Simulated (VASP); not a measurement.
Set up this calculation in VASP 6.6.1, as the native input.

- Task: single point
- Functional: PBE
- Potentials or basis: VASP PAW PBE potentials, release 64 (Li_sv, Br)
- Cutoff: 520 eV
- k mesh: 8 × 8 × 8
- Occupations: fermi-dirac, width 0.02 eV
- Spin: no spin polarisation
- Dipole correction: no
- Further INCAR settings: ALGO = Fast; EDIFF = 1e-06; NBANDS = 12

The structure of LiBr lies in POSCAR:

```
LiBr
1.0
    0.0000000000      2.6639530515      2.7395650468
    2.6639530515      0.0000000000      2.7395650468
    2.6639530515      2.6639530515      0.0000000000
Li Br
1 1
Direct
    0.0000000000      0.0000000000      0.0000000000
    0.5000000000      0.5000000000      0.5000000000
```

The cell was built by a generator and needn't be a form met in nature.

The cell isn't the ideal one: biaxial_xy strain -2.8%.

The input as run:

INCAR

```
PREC = Accurate
ENCUT = 520
EDIFF = 1E-6
ISMEAR = -1
SIGMA = 0.02
LREAL = False
LASPH = True
NELM = 100
ALGO = Fast
ISIF = 2
LWAVE = False
LCHARG = True
GGA = PE
LELF = True
LVHAR = True
NBANDS = 12
```

KPOINTS

```
regular mesh
0
Gamma
  8 8 8
```

Potentials or basis: VASP PAW PBE potentials, release 64 (Li_sv, Br).

Command:

```bash
$ cat potpaw_PBE.64/Li_sv/POTCAR potpaw_PBE.64/Br/POTCAR > POTCAR
$ mpirun -np 1 vasp_std > vasp.out
```

Results of the run:

```
Band gap on the k mesh : 5.21 eV, direct
```

Run time: 50 s on 1 thread of Intel(R) Xeon(R) Platinum 8175M CPU @ 2.50GHz (Skylake/Cascade Lake) (shared host), peak memory 0.16 GiB.
